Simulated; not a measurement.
Method: DFT PBE, scalar-relativistic, plane waves, PAW. Settings: cutoff 420 eV, Γ-centred meshes spaced at most about 0.3 Å⁻¹, and about 0.25 Å⁻¹ or finer for metals (2π included), Gaussian smearing. No spin polarisation.

All energies are static (0 K, no zero-point motion).

Compare these two cells of SnPtSe3, each relaxed at this level.

A.

```xyz
5
Lattice="5.0089 0.0000 0.0000 0.0000 5.0089 0.0000 0.0000 0.0000 5.0089" Properties=species:S:1:pos:R:3 pbc="T T T"
Sn    0.0000    0.0000    0.0000
Pt    2.5044    2.5044    2.5044
Se    2.5044    2.5044    0.0000
Se    0.0000    2.5044    2.5044
Se    2.5044    0.0000    2.5044
```

B.

```xyz
10
Lattice="5.6417 0.0000 0.0000 -2.8208 4.8858 0.0000 0.0000 0.0000 10.2905" Properties=species:S:1:pos:R:3 pbc="T T T"
Sn    0.0000    0.0000    0.0000
Sn    0.0000    0.0000    5.1452
Pt    0.0000    3.2572    7.7178
Pt    2.8208    1.6286    2.5726
Se    0.0000    1.6405    2.5726
Se    4.2210    0.8202    7.7178
Se    1.4001    4.0656    2.5726
Se    2.8208    3.2453    7.7178
Se   -1.4001    4.0656    2.5726
Se    1.4207    0.8202    7.7178
```

Task: Which would you expect to be lower, and how large is the difference?

Result: A is lower, by 158 meV/atom. A has the cubic perovskite type, space group Pm-3m (No. 221), 25.1 Å³/atom and no gap on its mesh; B has space group P6_3/mmc (No. 194), 28.4 Å³/atom and no gap. Counting Se atoms around Pt and Sn (those within 1.25 times the shortest such distance or 1.15 times the sum of covalent radii; the shortest distance is added where it is long for a bond), A has Sn 12 from 3.5 Å, Pt 6 and B has Sn 6, Pt 6. The denser one is the lower, and pressure would at first widen the difference. Even the lower one lies +0.18 eV/atom against the reference forms of the elements (uncorrected), so neither is stable at this level. Both come from invented guesses. The lowest form computed isn't among them: it has space group Cmmm (No. 65), 25.1 Å³/atom and lies 69 meV/atom below the best shown.

Spin–orbit coupling, which can matter for Pt, is left out. Cells relaxed within their symmetry can be saddle points. Some types were kept out of the candidates beforehand, so the set may lack a known form.
